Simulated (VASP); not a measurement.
Crystal: VS2.

```xyz
3
Lattice="0.0000 2.9121 2.9121 2.9121 0.0000 2.9121 2.9121 2.9121 0.0000" Properties=species:S:1:pos:R:3 pbc="T T T"
V     0.0000    0.0000    0.0000
S     1.4560    1.4560    1.4560
S     4.3681    4.3681    4.3681
```

The cell comes from a database or a generator and needn't be the stable form of this composition.

Base run:

| Quantity | Value |
| --- | --- |
| Program | VASP 6.6.1 |
| Functional | PBE |
| Potentials or basis | VASP PAW PBE potentials, release 64 (V_sv, S) |
| Cutoff | 520 eV |
| k mesh | 6 × 6 × 6 |
| Occupations | gaussian, width 0.05 eV |
| Spin | no spin polarisation |
| Hubbard terms | V d U = 5 eV |

Its results: band gap on the k mesh none (metal or under the smearing width); pressure 2.6 GPa.

Task: The run is repeated on the same cell with these changes: hubbard terms from V d U = 5 eV to V d U = 4 eV; further incar settings from ALGO = Normal; EDIFF = 1e-06; NBANDS = 20 to ALGO = Normal; EDIFF = 1e-07. What comes out?

Result: Band gap on the k mesh none (metal or under the smearing width); pressure 2.2 GPa.

Caveats: the run has no spin polarisation; U without spin polarisation on a metal has little footing.

Cost: of two timed runs behind this (PBE+U single point; inputs of 3 atoms), the shorter took 20 s of wall time and the longer 24 s, on one MPI rank of Intel Xeon Platinum 8488C (Sapphire Rapids). Launch command: `mpirun -np 1 vasp_std > vasp.out`. The hosts were shared with other jobs.
